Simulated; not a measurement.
## What hybrid functionals make of SrZrO₃

```cif
data_structure
_symmetry_space_group_name_H-M 'Pm-3m'
_symmetry_Int_Tables_number 221
_cell_length_a 4.0940
_cell_length_b 4.0940
_cell_length_c 4.0940
_cell_angle_alpha 90.000
_cell_angle_beta 90.000
_cell_angle_gamma 90.000
_cell_volume 68.62
loop_
_atom_site_label
_atom_site_type_symbol
_atom_site_symmetry_multiplicity
_atom_site_Wyckoff_symbol
_atom_site_fract_x
_atom_site_fract_y
_atom_site_fract_z
_atom_site_occupancy
Sr1 Sr 1 a 0.00000 0.00000 0.00000 1
Zr1 Zr 1 b 0.50000 0.50000 0.50000 1
O1 O 3 c 0.00000 0.50000 0.50000 1
```

All runs: unnamed code, plane waves and PAW, scalar-relativistic (no spin–orbit coupling), 4×4×4 k-mesh, Gaussian smearing of 0.05 eV, no spin polarisation. Semilocal reference PBE: gap 3.44 eV, pressure 9.8 GPa. The hybrids carry no U.

(1) How do gap and pressure depend on the exact exchange?

Results:

(1) 
| functional | gap | pressure (GPa) | cutoff (eV) | core-seconds |
| --- | --- | --- | --- | --- |
| HSE06-type hybrid with an exact-exchange fraction of 0.15 and a screening parameter of 0.3 Å⁻¹ | 4.18 eV | 7.4 | 420 | 36 |
| HSE06-type hybrid with a screening parameter of 0.3 Å⁻¹ | 4.71 eV | 5.8 | 420 | 36 |
| r2SCANh | 4.83 eV | 5.9 | 500 | 48 |
| PBE0-type hybrid with an exact-exchange fraction taken as 1/ε∞ | 5.43 eV | 6.1 | 420 | 63 |

In the PBE0 form, going from an exact-exchange fraction of 0.00 to 0.22 opens the gap by 1.99 eV, or 0.90 eV for each tenth. The dielectric-dependent PBE0 form takes the fraction 0.219 = 1/ε∞, that is ε∞ = 4.6. On shared hosts the hybrid runs at the reference's cutoff took roughly 17 to 30 times the core time of the semilocal one on the same mesh, with some more bands. Of 5 runs of this kind 1 is left out: 1 is in doubt (a state that may not be the lowest, a dispersion term untested past Rn, a pressure over 10 GPa or a known fault).

Caveats: core times come from shared hosts and scatter; gaps are read on a coarse mesh; stress loosely converged; the cell was built on a prototype listed for this compound, which may not be its ambient form.

Hardware used for the timed runs behind this: 4 threads of Arm Neoverse V1. The machines were shared with other jobs. The program was a development build.
